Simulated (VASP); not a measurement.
A run of VASP 6.6.1 is set up as follows.

INCAR

```
  PREC = Accurate
  ENCUT = 520
  EDIFF = 1E-8
  ISMEAR = 0
  SIGMA = 0.01
  LREAL = False
  LASPH = True
  NELM = 100
  ALGO = Fast
  ISIF = 2
  LWAVE = False
  LCHARG = False
  GGA = PE
  LEPSILON = True
```

File KPOINTS:

```
Automatic mesh
0
Gamma
  8 8 8
```

The input POSCAR:

```
AlGaN2
1.0
    1.5677238945      0.9051258125      5.1201613487
   -1.5677238945      0.9051258125      5.1201613487
    0.0000000000     -1.8102516250      5.1201613487
Al Ga N
1 1 2
Direct
    1.0002576468      0.0002576468      0.0002576468
    0.4997971944      0.4997971944      0.4997971944
    0.3723428201      0.3723428201      0.3723428201
    0.8776023387      0.8776023387      0.8776023387
```

Potentials or basis: VASP PAW PBE potentials, release 64 (Al, Ga_d, N).

Run with:

```bash
$ cat potpaw_PBE.64/Al/POTCAR potpaw_PBE.64/Ga_d/POTCAR potpaw_PBE.64/N/POTCAR > POTCAR
$ mpirun -np 1 vasp_std > vasp.out
```

Task: Predict the electronic dielectric tensor (diagonal).

Result: 5.17, 5.17, 5.12.

Task: Predict the Born charges (mean of the diagonal).

Result: Al +2.59; Ga +2.57; N -2.53, -2.64 e.

Task: Estimate the band gap on the k mesh.

Result: 2.72 eV, direct.

Electronic dielectric tensor:
```
5.17 0.00 0.00
0.00 5.17 0.00
0.00 0.00 5.12
```

A k mesh can miss the band edges. PBE gaps usually lie below the measured ones, often by a third to a half.

Time and hardware: the VASP run behind this (4 atoms in its input) took 20 min of wall time on one MPI rank of Intel Xeon Platinum 8559C (Emerald Rapids). The host was shared with other jobs.
